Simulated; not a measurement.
Space group I4_1md (No. 109). a = 3.473 Å, b = 3.473 Å, c = 11.752 Å, α = 90.00°, β = 90.00°, γ = 90.00°
| atom | site | symmetry | x | y | z |
| --- | --- | --- | --- | --- | --- |
| Nb | 4a | 2mm. | 0.5000 | 0.5000 | 0.9989 |
| As | 4a | 2mm. | 0.0000 | 0.5000 | 0.1671 |

Equation of state of this NbAs structure (not necessarily the ground state), with shape and atoms relaxed at each volume where symmetry leaves them free. It has no gap at any of these volumes. Theory: DFT PBE, scalar-relativistic, plane waves, PAW.

Settings: cutoff 420 eV, Γ-centred mesh 14×14×14 on the computed 4-atom cell, Gaussian smearing of 0.10 eV; no spin polarisation.

| V (Å³/atom) | E − E(largest V) (meV/atom) | P (GPa) |
| --- | --- | --- |
| 15.595 | 85.04 | 26.90 |
| 16.126 | 10.12 | 18.49 |
| 16.658 | -38.97 | 11.32 |
| 17.189 | -66.10 | 5.21 |
| 17.721 | -74.52 | 0.00 |
| 18.253 | -66.98 | -4.43 |
| 18.784 | -45.85 | -8.21 |
| 19.493 | 0.00 | -12.37 |

Fit a third-order Birch–Murnaghan equation, E = E0 + (9V0B0/16)·[(x − 1)³B0' + (x − 1)²(6 − 4x)] with x = (V0/V)^(2/3), to E(V).

V0 = 17.72 Å³/atom, B0 = 160 GPa, B0' = 4.3.

The cell was found from a proposed guess, not taken from experiment.

Timing: of two of the runs behind this (PBE cell relaxation; inputs of 4 atoms), the shorter took 16 s of wall time and the longer 62 s, on one thread of AMD EPYC 9R45 (Zen 5). Launch command: `dft run input.yaml --threads 1 --pin off --max-ram 2560MiB --backend cpu --events-out ev --progress --plain --runs-dir out`. The hosts were shared, so the times are rough. The program was a development build.
